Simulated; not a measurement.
Crystal: Pr, fcc type, 1 atom in the cell.

These are results of r²SCAN, all-electron LAPW, point nucleus, not measurements.

k-mesh 13×13×13 Γ-centred; Fermi–Dirac smearing of 0.1 eV; no spin polarisation; no spin–orbit coupling.

| V (Å³/atom) | a (Å) | E − E(min) (meV/atom) | P (GPa) |
| --- | --- | --- | --- |
| 22.169 | 4.4593 | 14.91 | 2.69 |
| 22.892 | 4.5073 | 5.65 | 1.49 |
| 23.615 | 4.5543 | 1.02 | 0.60 |
| 24.338 | 4.6003 | 0.00 | -0.14 |
| 25.061 | 4.6454 | 2.27 | -0.86 |

Q: Fit a third-order Birch–Murnaghan equation of state to the energies.

A: V₀ = 24.172 Å³/atom (a₀ = 4.590 Å), B₀ = 24.3 GPa, B₀′ = 5.01.

This cubic structure is a model: it isn't the usual form of the substance at ambient conditions, and such phases are metastable or hypothetical. The open f shell is treated without spin here, so this is a model state and not the ground state. With an open f shell the self-consistent state may not be the lowest one.
